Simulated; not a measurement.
An input:

```yaml
crystal:
  lattice:
    - [2.4437464914, 0.0, 0.0]
    - [-1.2218732457, 2.116346542, 0.0]
    - [0.0, 0.0, 7.9979109088]
  atoms:
    - { symbol: Ni, position: [0.0, 0.0, 1.0], spin: -0.702 }
    - { symbol: Ni, position: [0.0, 0.0, 0.5], spin: -0.702 }
    - { symbol: Ni, position: [0.3333333333, 0.6666666667, 0.25], spin: -0.71 }
    - { symbol: Ni, position: [0.6666666667, 0.3333333333, 0.75], spin: -0.71 }
hamiltonian:
  xc: rpbe
  pseudopotentials:
    kind: paw
    paw:
      Ni: "pseudopotentials/Ni.paw"
basis:
  ecutwfc: 420
  fft_grid_basis: typed
kpoints:
  mp_grid: { grid: [16, 16, 5], shift: [0, 0, 0] }
magnetization:
  spin_polarized: true
scf:
  occupations: { method: fermi_dirac, width: 0.05 }
  lower_state_search: "off"
output:
  stress: true
```

Terminal output

```
Engine: dft, aarch64-unknown-linux-gnu
Pseudopotentials: kind: paw
Pseudopotential: Ni, paw, valence charge 18, recommended cutoff 420 eV (normal) 
Functional definition: RPBE
  parameter kappa = 0.804
  parameter beta = 0.06672455060314922
  exchange = rpbe_x(kappa = kappa, mu = beta*pi^2/3)
  correlation = pbe_c(beta = beta)
Crystal: 4 atoms, lattice volume = 41.364 Å³
Basis set: ecut = 420 eV, 777 PW (Γ)
Bands: 45, of which v1, the nominal top of the filled ones, is band 36 counted from 1 (35 counted from 0)
Symmetry: 24 space group operations
Space group: P63/mmc (ITA 194), of the structure as read, at distance tolerance 3.5e-5 Å
Magnetic group: BNS 194.263 (UNI 1493), of the structure as read, at distance tolerance 3.5e-5 Å
k-points: 90 of 1280
Non-local potential: Ni, projectors of the file, l = 0: 3, l = 1: 2, l = 2: 3, l = 3: 1
PAW form: soft (Blöchl's): semilocal exchange-correlation on the pseudo side does not see the compensation charge
PAW frozen core: Ni, regenerated for the run's functional, and the local potential with it (the file was generated under x = pbe(κ = 0.804, μ = 0.2195149727645171), c = pbe(β = 0.06672455060314922))
PAW one-centre angular grid: Ni, 590 points (default); XC on 64 Gauss nodes
Initial density: superposition of atomic densities (chi_scale 0.1, normalization cell)
Starting moments: Σ|m| = 2.824 μB on 4 of 4 sites
Initial wavefunctions: pseudopotential atomic-orbital guess
Functional: x = rpbe, c = pbe(β = 0.06672455060314922)
iter 1 solved again at ethr=2.52e-4 eV; its pass at ethr=3.10e-3 eV (dr2=1.81e-1 eV) is discarded
SCF iter   1: F=—  HF=-23378.668916 eV  |F-HF|=—  |Δ(HF+E_count)|=         —  Δρ=2.11e-2 (↑1.67e-2 ↓2.11e-2)  dr2=1.80e-1  dr2_m=2.74e-2  M=-2.387 μB ∫|m|=2.497 μB  β_m=0.30  ethr=2.52e-4  ⟨swp⟩=1.8  Hψ=36826  notcnv=0
spin=Collinear: Kerker preconditioning applied to the charge; magnetization (m = ρ↑ − ρ↓) channel mixes plain (no charge-response kernel on spin).
SCF iter   2: F=—  HF=-23378.697585 eV  |F-HF|=—  |Δ(HF+E_count)|=   2.87e-2  Δρ=1.32e-2 (↑1.06e-2 ↓1.32e-2)  dr2=5.17e-2  dr2_m=1.99e-2  M=-2.392 μB ∫|m|=2.548 μB  β_m=0.30  ethr=2.49e-4  ⟨swp⟩=2.7  Hψ=12946  notcnv=0
SCF iter   3: F=—  HF=-23378.722197 eV  |F-HF|=—  |Δ(HF+E_count)|=   2.46e-2  Δρ=1.53e-2 (↑1.53e-2 ↓1.04e-2)  dr2=1.41e-1  dr2_m=2.14e-2  M=-2.387 μB ∫|m|=2.581 μB  β_m=0.30  ethr=7.18e-5  ⟨swp⟩=2.3  Hψ=12828  notcnv=0
SCF iter   4: F=—  HF=-23378.729668 eV  |F-HF|=—  |Δ(HF+E_count)|=   7.47e-3  Δρ=7.58e-3 (↑5.29e-3 ↓7.58e-3)  dr2=1.12e-2  dr2_m=1.04e-2  M=-2.388 μB ∫|m|=2.614 μB  β_m=0.30  ethr=7.18e-5  ⟨swp⟩=2.0  Hψ=9432  notcnv=0
SCF iter   5: F=—  HF=-23378.732727 eV  |F-HF|=—  |Δ(HF+E_count)|=   3.06e-3  Δρ=4.70e-3 (↑4.59e-3 ↓4.70e-3)  dr2=1.30e-3  dr2_m=7.68e-3  M=-2.389 μB ∫|m|=2.641 μB  β_m=0.30  ethr=1.55e-5  ⟨swp⟩=2.2  Hψ=13593  notcnv=0  defer=14
SCF iter   6: F=—  HF=-23378.737731 eV  |F-HF|=—  |Δ(HF+E_count)|=   5.00e-3  Δρ=4.51e-3 (↑4.51e-3 ↓3.88e-3)  dr2=1.21e-3  dr2_m=6.36e-3  M=-2.396 μB ∫|m|=2.670 μB  β_m=1.00  ethr=1.80e-6  ⟨swp⟩=2.0  Hψ=15961  notcnv=0  defer=17
SCF iter   7: F=—  HF=-23378.740430 eV  |F-HF|=—  |Δ(HF+E_count)|=   2.70e-3  Δρ=2.72e-3 (↑2.72e-3 ↓8.22e-4)  dr2=8.92e-4  dr2_m=1.14e-3  M=-2.396 μB ∫|m|=2.722 μB  β_m=1.00  ethr=1.68e-6  ⟨swp⟩=2.0  Hψ=14405  notcnv=0  defer=17
SCF iter   8: F=—  HF=-23378.741330 eV  |F-HF|=—  |Δ(HF+E_count)|=   9.00e-4  Δρ=1.54e-3 (↑1.54e-3 ↓1.76e-4)  dr2=5.76e-4  dr2_m=2.06e-4  M=-2.400 μB ∫|m|=2.744 μB  β_m=1.00  ethr=1.24e-6  ⟨swp⟩=1.8  Hψ=9141  notcnv=0  defer=17
SCF iter   9: F=—  HF=-23378.742457 eV  |F-HF|=—  |Δ(HF+E_count)|=   1.13e-3  Δρ=7.40e-4 (↑7.40e-4 ↓1.98e-4)  dr2=9.38e-5  dr2_m=6.80e-5  M=-2.404 μB ∫|m|=2.755 μB  β_m=0.30  ethr=8.00e-7  ⟨swp⟩=1.4  Hψ=8450  notcnv=0  defer=17
Mixer restart at iter 9: flushing history
spin-set hold released at iteration 9 (site moments contracting): the magnetisation degrees of freedom join the quasi-Newton model from the next iteration; the mixer history was flushed
SCF iter  10: F=—  HF=-23378.743593 eV  |F-HF|=—  |Δ(HF+E_count)|=   1.14e-3  Δρ=8.96e-4 (↑8.96e-4 ↓3.10e-4)  dr2=9.49e-5  dr2_m=1.32e-4  M=-2.408 μB ∫|m|=2.763 μB  β_m=0.59  ethr=1.30e-7  ⟨swp⟩=2.0  Hψ=11166  notcnv=0  defer=17
SCF iter  11: F=—  HF=-23378.745190 eV  |F-HF|=—  |Δ(HF+E_count)|=   1.60e-3  Δρ=3.03e-3 (↑3.03e-3 ↓1.35e-3)  dr2=5.92e-3  dr2_m=4.55e-4  M=-2.422 μB ∫|m|=2.788 μB  β_m=0.29  ethr=1.30e-7  ⟨swp⟩=2.0  Hψ=14686  notcnv=0  defer=17  recentre
SCF iter  12: F=—  HF=-23378.744817 eV  |F-HF|=—  |Δ(HF+E_count)|=   3.73e-4  Δρ=9.17e-4 (↑9.17e-4 ↓5.70e-4)  dr2=2.62e-4  dr2_m=1.49e-4  M=-2.418 μB ∫|m|=2.781 μB  β_m=0.49  ethr=1.30e-7  ⟨swp⟩=2.0  Hψ=14738  notcnv=0  defer=17
SCF iter  13: F=—  HF=-23378.744990 eV  |F-HF|=—  |Δ(HF+E_count)|=   1.73e-4  Δρ=3.53e-4 (↑3.53e-4 ↓6.51e-5)  dr2=2.22e-5  dr2_m=1.41e-5  M=-2.427 μB ∫|m|=2.797 μB  β_m=0.45  ethr=1.30e-7  ⟨swp⟩=2.0  Hψ=14057  notcnv=0  defer=17
SCF iter  14: F=—  HF=-23378.744986 eV  |F-HF|=—  |Δ(HF+E_count)|=   4.07e-6  Δρ=6.42e-5 (↑4.86e-5 ↓6.42e-5)  dr2=2.73e-6  dr2_m=1.52e-7  M=-2.427 μB ∫|m|=2.798 μB  β_m=0.59  ethr=3.08e-8  ⟨swp⟩=2.5  Hψ=13175  notcnv=0  defer=17
SCF iter  15: F=—  HF=-23378.744986 eV  |F-HF|=—  |Δ(HF+E_count)|=   5.22e-7  Δρ=2.84e-5 (↑1.79e-5 ↓2.84e-5)  dr2=4.69e-7  dr2_m=4.39e-8  M=-2.427 μB ∫|m|=2.799 μB  β_m=0.74  ethr=3.79e-9  ⟨swp⟩=1.1  Hψ=7989  notcnv=0  defer=17
iter 16 met the thresholds in force, and the SCF goes on: an eigenvalue changes by 1.01 meV, over its tolerance of 0.50 meV (output.eigenvalues, Limitations)
SCF iter  16: F=-23378.744986 eV  HF=-23378.744986 eV  |F-HF|=2.05e-8  |Δ(HF+E_count)|=   4.05e-9  Δρ=1.38e-5 (↑1.38e-5 ↓4.84e-6)  dr2=6.88e-8  dr2_m=9.70e-9  M=-2.428 μB ∫|m|=2.799 μB  β_m=0.87  ethr=1.39e-10  ⟨swp⟩=3.0  Hψ=28937  notcnv=0
SCF iter  17: F=-23378.744986 eV  HF=-23378.744986 eV  |F-HF|=1.17e-8  |Δ(HF+E_count)|=   2.40e-8  Δρ=5.68e-6 (↑5.68e-6 ↓2.63e-6)  dr2=1.35e-8  dr2_m=1.31e-9  M=-2.428 μB ∫|m|=2.799 μB  ethr=9.55e-11  ⟨swp⟩=2.6  Hψ=25721  notcnv=0
SCF 1 converged in 17 iterations: F = -23378.744986 eV  dr2 = 1.35e-8
SCF converged after 17 iterations
an eigenvalue changed by more than its tolerance at an iteration that met the thresholds in force, so the SCF went on 1 time: the last check found none over its tolerance
Magnetization: -2.4276 μB (34.7862 up, 37.2138 down)
Absolute magnetization: 2.8025 μB (∫|ρ↑−ρ↓|, with the PAW one-centre terms)
Spin contamination: 0.0276 ħ² per cell (⟨S²⟩ above its minimum at these occupations)
Per-site moments (μB) at R_I (Å): [(-0.6389579121062675, 1.0080454277116715), (-0.6389579121062676, 1.0080454277116715), (-0.6541398204251578, 1.0080454277116715), (-0.6541398204251581, 1.0080454277116715)]
Free energy (F): -23378.744986 eV
Harris-Foulkes:  -23378.744986 eV  (|F-HF|=1.17e-8)
Internal energy: -23378.688682 eV  (E = F + TS)
E sigma→0 (E₀):  -23378.716834 eV
Entropy (-TS):   -0.056304 eV (-14.076 meV/atom)
Fermi energy:    19.531058 eV
--- Per-component energies (eV) ---
  E_band       = -1051.874042
  E_kinetic    = 1131.867968
  E_local      = -13414.120756  (includes V_loc(G=0)·N_el)
  E_nonlocal   = 2540.010658
  E_hartree    = 5613.039306
  E_xc         = -341.286347
  E_vxc        = -439.787728  (∫ρ·V_xc dr)
  E_paw        = -6537.979354  (= ΣΔE_a)
  E_vpaw       = -2095.939752  (= ΣTr[D̂ρ^β])
  E_aug_tail   = 0.002158  (compensation charges beyond the density's cutoff)
  E_ewald      = -12370.044933
  E_core_change = -0.177381  (= ΣΔE_core)
  E_smearing   = -0.056304  (= −TS)
  E_closure    = 0.000000  (closes the sum)
  Σ components = -23378.744986   (vs F -23378.744986, Δ=0.00e0)
--- Stress (GPa, compression-positive) ---
       17.621425       0.000000      -0.000000
        0.000000      17.621425       0.000000
       -0.000000       0.000000      18.305703
  P = ⅓ Tr σ = 17.8495 GPa (178.495 kbar)
```

Timing: the RPBE equation of state behind this (4 atoms in its input) took 16 s of wall time on 2 threads of Arm Neoverse V2. The host was shared, so the time is rough. The program was a development build.
